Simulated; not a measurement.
Below is a relaxed structure of SiGeO4. The cell was found from a structure generator's guess, not taken from experiment.

Method: DFT PBE, scalar-relativistic, plane waves, PAW. Cutoff 420 eV, Γ-centred mesh, Gaussian smearing, no spin polarisation.

```xyz
12
Lattice="5.4660 0.0000 0.0000 -2.7330 4.7337 0.0000 0.0000 0.0000 8.9231" Properties=species:S:1:pos:R:3 pbc="T T T"
Si    0.0000    3.1558    0.5578
Si    2.7330    1.5779    5.0194
Ge    0.0000    3.1558    3.9049
Ge    2.7330    1.5779    8.3665
O     0.0000    3.1558    2.1741
O     2.7330    1.5779    6.6357
O     0.0000    4.6794    0.0185
O     1.4134    2.3397    4.4801
O    -1.3195    2.3939    0.0185
O     2.7330    0.0542    4.4801
O     1.3195    2.3939    0.0185
O     4.0525    2.3397    4.4801
```

The zero of energy is the elements' standard structures at the same level (O₂ as a molecule); no fitted shifts are applied.

(1) What space group does it have?

(2) How far does it lie from the elements in energy?

(3) Is it a metal?

Answers

(1) P6_3mc (No. 186). Conventional cell: a = 5.466 Å, c = 8.923 Å. Around Si lie 4 O at 1.62 Å; Ge is surrounded by 4 O at 1.73 Å; around O on a site of symmetry 3m lie 1 Si at 1.62 Å and 1 Ge at 1.73 Å; O on a site of symmetry m is surrounded by 1 Si at 1.62 Å and 1 Ge at 1.73 Å.

(2) −2.109 eV/atom.

(3) No, the gap on the 6×6×4 mesh is 4.04 eV.

The last run used a 6×6×4 mesh (in the run's order of axes) for its 12-atom cell and Gaussian smearing of 0.02 eV. Kohn–Sham gaps at this level usually fall short of measured ones. A structure relaxed within its symmetry needn't be a true minimum. Another cell of SiGeO4 relaxed alike, in I-4, lies 67 meV/atom lower, so this cell isn't the stable form at this level.

Wall times, where recorded: PBE single point (12 atoms), 15 s; PBE cell relaxation (3 runs, 6 to 12 atoms), 73 s to 4.3 min each. They ran on one thread of Intel Xeon at 2.5 GHz (Skylake/Cascade Lake). Launch command: `dft run input.yaml --threads 1 --pin off --max-ram 2560MiB --backend cpu --events-out ev --progress --plain --runs-dir out`. This isn't a like-for-like benchmark. The hosts were shared, so the times are rough. The program was a development build.
